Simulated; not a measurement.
# Mn started on a C site in zincblende SiC, 64 atoms, charge −1

Level of theory: DFT, PBEsol, PAW, plane waves.

Command:

```sh
dft run in.yaml --threads 8 --pin off --max-ram 118750MiB --runs-dir r --events-out ev --progress --plain --backend cuda --devices 0, --max-vram 170GiB
```

The input less its lattice and atoms (starting moments on atoms near the defect: 6 μB in all):

```yaml
crystal:
  symmetry: { detect: false }
kpoints:
  mp_grid: { grid: [1, 1, 1], shift: [0.25, 0.25, 0.25] }
hamiltonian:
  xc: pbesol
total_charge: -1
magnetization:
  spin_polarized: true
scf:
  occupations: { method: fermi_dirac, width: 0.01 }
relax:
  f_tol: 0.03
  max_steps: 80
  escape_saddle: false
  adjacent_minimum: "off"
output:
  forces: true
  eigenvalues: true
  populations: true
  charged_corrections: { epsilon: 9.7 }
```

Start:

```
Si C Mn
1.0
     8.71371    0.00000    0.00000
     0.00000    8.71371    0.00000
     0.00000    0.00000    8.71371
Si C Mn
32 31 1
Cartesian
  0.0326 0.0372 0.0089
  0.0051 0.0088 4.3508
  8.7053 4.3593 0.0077
  0.0252 4.3620 4.3775
  4.3539 8.6871 0.0070
  4.3705 8.6965 4.3792
  4.3814 4.3801 8.6983
  4.3480 4.3609 4.3515
  2.1331 2.2081 8.7107
  2.1350 2.1947 4.3532
  2.1571 6.5136 8.6724
  2.2020 6.5618 4.3465
  6.5388 2.1785 0.0209
  6.5388 2.1714 4.3908
  6.5115 6.5346 8.6949
  6.5212 6.5442 4.3222
  2.2025 0.0009 2.1975
  2.1919 0.0042 6.5246
  2.2024 4.3755 2.2081
  2.1863 4.3926 6.5175
  6.5452 8.6919 2.1903
  6.5516 8.7049 6.5259
  6.5448 4.3299 2.1900
  6.5495 4.3598 6.5358
  0.0143 2.1674 2.2117
  8.6664 2.1837 6.5513
  8.6738 6.5402 2.2054
  0.0151 6.5422 6.5386
  4.3239 2.2152 2.1822
  4.3933 2.1642 6.5209
  4.3505 6.5282 2.1571
  4.3593 6.5298 6.5282
  1.0902 1.0887 1.0543
  1.0621 1.0776 5.4434
  1.0749 5.4413 1.0891
  1.0987 5.4180 5.4580
  5.4367 1.0944 1.1006
  5.4601 1.1008 5.4675
  5.4624 5.4475 1.0914
  3.2912 3.2657 1.1014
  3.2483 3.2556 5.4163
  3.2475 7.6174 1.0897
  3.2884 7.6397 5.4410
  7.6147 3.2625 1.1131
  7.6638 3.2718 5.4388
  7.6135 7.6195 1.0992
  7.6004 7.6374 5.4532
  3.2500 1.0592 3.2443
  3.2642 1.1055 7.6290
  3.3122 5.3941 3.3178
  3.2821 5.4420 7.6256
  7.6316 1.0804 3.2821
  7.5973 1.1009 7.6691
  7.6226 5.4323 3.2668
  7.6282 5.4674 7.6306
  1.0969 3.2566 3.2637
  1.0583 3.2625 7.6280
  1.1087 7.6361 3.2699
  1.0887 7.6847 7.6503
  5.4596 3.2758 3.2547
  5.4661 3.2555 7.6091
  5.4513 7.6321 3.2419
  5.4227 7.6191 7.6320
  5.4312 5.4357 5.4239
```

Steps:

```json
{"step": "start", "energy less the first (eV)": "0.000", "largest force component (eV/Å)": "5.413"}
{"step": "1", "energy less the first (eV)": "-3.364", "largest force component (eV/Å)": "1.538"}
{"step": "2", "energy less the first (eV)": "-3.725", "largest force component (eV/Å)": "0.157"}
{"step": "3", "energy less the first (eV)": "-3.733", "largest force component (eV/Å)": "0.117"}
{"step": "4", "energy less the first (eV)": "-3.735", "largest force component (eV/Å)": "0.032"}
{"step": "5", "energy less the first (eV)": "-3.735", "largest force component (eV/Å)": "0.013"}
```

A structure on the way, about -3.36 eV from the start:

```
Si C Mn
1.0
     8.71371    0.00000    0.00000
     0.00000    8.71371    0.00000
     0.00000    0.00000    8.71371
Si C Mn
32 31 1
Direct
  0.00349 0.00191 0.00046
  0.00234 0.00306 0.49874
  0.00229 0.49812 0.00316
  0.00103 0.50006 0.50198
  0.49914 0.00097 0.00270
  0.49962 0.99999 0.50100
  0.49989 0.50103 0.99990
  0.48689 0.49061 0.48794
  0.24782 0.24961 0.00011
  0.24526 0.24949 0.49885
  0.24738 0.75094 0.00154
  0.25026 0.75201 0.49934
  0.75218 0.24701 0.00202
  0.74983 0.24951 0.50064
  0.74949 0.75046 0.00023
  0.76046 0.76203 0.48738
  0.25195 0.00017 0.25160
  0.24860 0.00238 0.75124
  0.24847 0.49897 0.24912
  0.24965 0.50153 0.74867
  0.75205 0.00174 0.24797
  0.75097 0.00018 0.74937
  0.75009 0.49804 0.25015
  0.76204 0.48938 0.76237
  0.99995 0.25011 0.25116
  0.00093 0.24878 0.75252
  0.99996 0.75153 0.24849
  0.99952 0.74982 0.75115
  0.49723 0.24971 0.24694
  0.50145 0.24886 0.74939
  0.50083 0.75034 0.24844
  0.49038 0.76033 0.76117
  0.12451 0.12457 0.12344
  0.12399 0.12416 0.62454
  0.12475 0.62421 0.12491
  0.12478 0.62341 0.62658
  0.62514 0.12578 0.12476
  0.62554 0.12682 0.62593
  0.62554 0.62519 0.12448
  0.37556 0.37353 0.12574
  0.36891 0.36962 0.62372
  0.37510 0.87563 0.12688
  0.37152 0.88059 0.62417
  0.87358 0.37474 0.12625
  0.88185 0.36975 0.62423
  0.87555 0.87614 0.12577
  0.87839 0.88126 0.62679
  0.37299 0.12352 0.37270
  0.37503 0.12569 0.87521
  0.37170 0.62285 0.37209
  0.36995 0.62405 0.88018
  0.87657 0.12514 0.37527
  0.87546 0.12500 0.87727
  0.87999 0.62386 0.37006
  0.88027 0.62645 0.88210
  0.12411 0.37358 0.37486
  0.12512 0.37364 0.87730
  0.12639 0.87611 0.37498
  0.12471 0.87755 0.87678
  0.62553 0.37141 0.36911
  0.62442 0.36990 0.87922
  0.62527 0.88161 0.36948
  0.62502 0.87972 0.88143
  0.62479 0.62371 0.62355
```

End:

```xyz
64
Lattice="8.7137 0.0000 0.0000 0.0000 8.7137 0.0000 0.0000 0.0000 8.7137" Properties=species:S:1:pos:R:3 pbc="T T T"
Si    8.7132    0.0001    0.0012
Si    0.0204    0.0210    4.3560
Si    0.0204    4.3549    0.0222
Si    8.7131    4.3582    4.3593
Si    4.3542    0.0210    0.0221
Si    4.3575    0.0001    4.3593
Si    4.3575    4.3582    0.0011
Si    4.2407    4.2414    4.2426
Si    2.1770    2.1776    0.0002
Si    2.1573    2.1580    4.3544
Si    2.1559    6.5402    0.0217
Si    2.1773    6.5289    4.3553
Si    6.5395    2.1566    0.0218
Si    6.5282    2.1779    4.3553
Si    6.5320    6.5327    0.0042
Si    6.6685    6.6692    4.2329
Si    2.1769    8.7128    2.1786
Si    2.1560    0.0206    6.5412
Si    2.1573    4.3533    2.1590
Si    2.1772    4.3543    6.5300
Si    6.5396    0.0209    2.1574
Si    6.5319    0.0032    6.5338
Si    6.5282    4.3543    2.1790
Si    6.6684    4.2323    6.6701
Si    8.7122    2.1776    2.1786
Si    0.0202    2.1564    6.5412
Si    0.0203    6.5402    2.1574
Si    0.0025    6.5326    6.5337
Si    4.3528    2.1580    2.1591
Si    4.3535    2.1779    6.5299
Si    4.3535    6.5288    2.1790
Si    4.2324    6.6684    6.6695
C     1.0901    1.0908    1.0918
C     1.0906    1.0911    5.4456
C     1.0907    5.4445    1.0922
C     1.0905    5.4473    5.4485
C     5.4439    1.0912    1.0922
C     5.4467    1.0912    5.4484
C     5.4467    5.4474    1.0922
C     3.2654    3.2659    1.0888
C     3.2190    3.2197    5.4490
C     3.2660    7.6297    1.0934
C     3.2232    7.6699    5.4370
C     7.6290    3.2666    1.0934
C     7.6693    3.2236    5.4370
C     7.6295    7.6302    1.0903
C     7.6788    7.6795    5.4595
C     3.2654    1.0879    3.2670
C     3.2660    1.0923    7.6308
C     3.2191    5.4479    3.2208
C     3.2231    5.4360    7.6709
C     7.6291    1.0923    3.2677
C     7.6295    1.0893    7.6312
C     7.6694    5.4360    3.2247
C     7.6790    5.4583    7.6808
C     1.0872    3.2660    3.2670
C     1.0916    3.2666    7.6308
C     1.0917    7.6297    3.2677
C     1.0886    7.6302    7.6312
C     5.4473    3.2198    3.2208
C     5.4353    3.2238    7.6709
C     5.4354    7.6700    3.2247
C     5.4576    7.6797    7.6807
Mn    5.4643    5.4638    5.4644
```

The run converged.

Time: 7.1 s of wall time on one NVIDIA GB200 with 8 processor threads, on a host shared with other runs; peak host memory 1.7 GiB.

Question: How much energy did the relaxation gain, and which atom moved most?

Answer: 3.74 eV in 5 steps, from a start with small random displacements; atom 32 (Si) moved 0.24 Å, the median atom 0.04 Å (drift of the whole cell removed).

The moment started at 6 μB and ended at 0.0 μB; no other spin state is shown. The program warned that the state may not be the lowest. The one k point has no symmetry partners, which can distort the end along one axis.
